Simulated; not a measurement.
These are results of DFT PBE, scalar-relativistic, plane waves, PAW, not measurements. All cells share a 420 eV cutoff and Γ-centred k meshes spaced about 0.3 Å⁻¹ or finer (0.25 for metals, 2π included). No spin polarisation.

Relaxed structures of Sn3S5, with energies over the first row. Coordination counts S atoms around Sn (those within 1.25 times the shortest such distance or 1.15 times the sum of covalent radii; a plus sign parts nearer from farther groups; the shortest distance is added where it is long for a bond; a slash parts the counts of unlike sites).

| # | form | sites | V (Å³/atom) | coordination | ΔE (meV/atom) |
| --- | --- | --- | --- | --- | --- |
| 1 | Pm-3m | Sn 3c; S 3d, 1a, 1b | 22.9 | Sn 6 | 0 |
| 2 | P4/mmm | Sn 2h, 1b; S 2g, 1a, 2h | 25.4 | Sn 1+4/8 from 3.1 Å | 7 |
| 3 | Pmmm | Sn 2s, 1h; S 1c, 1a, 1f, 2r | 23.5 | Sn 4/4+4 | 54 |

A further structure, relaxed alike:

```
Sn S
1.0
     3.77952    2.18210    5.63815
    -3.77952    2.18210    5.63815
     0.00000   -4.36421    5.63815
Sn S
3 5
Direct
  0.75831 0.24169 0.50000
  0.50000 0.75831 0.24169
  0.24169 0.50000 0.75831
  0.09972 0.90028 0.50000
  0.50000 0.09972 0.90028
  0.90028 0.50000 0.09972
  0.39482 0.39482 0.39482
  0.60518 0.60518 0.60518
```

Question: Where does it fall in the ranking, and at what energy?

Answer: It is the lowest, 19 meV/atom below row 1, with space group R32 (No. 155) and 34.9 Å³/atom. Counting S atoms around Sn, this cell has Sn 5 and row 1 has Sn 6. Sn is surrounded by 5 S at 2.58–2.66 Å and 2 Sn at 3.38 Å; S on a site of symmetry 2 has 3 Sn at 2.58–2.66 Å; S on a site of symmetry 3 has 3 Sn at 2.64 Å.

For metals, differences of a few meV/atom aren't resolved. Weakly bound directions are ill-defined at this level, which has no dispersion term (R32, Pmmm), and this can change margins and order among such cells. With atoms moved at random, the further cell (by 21 meV/atom) fell into a lower structure. Row 1, row 2 and row 3 had no clear such test and can be saddle points. Some candidate types were left out of the draw beforehand, so a known form may be missing.

Wall time of the runs, where recorded: PBE cell relaxation (4 runs, 8 atoms), 75 s to 4.4 min each on one thread; PBE phonon run, 7.1 min on 3 threads. They ran on Intel Xeon Platinum 8259CL (Skylake/Cascade Lake). Launch command of the longest: `dft run input.yaml --threads 3 --pin off --max-ram 7680MiB --backend cpu --events-out ev --progress --plain --runs-dir out`. The times give a sense of scale, and aren't a controlled comparison. The hosts were shared with other jobs. The program was a development build.
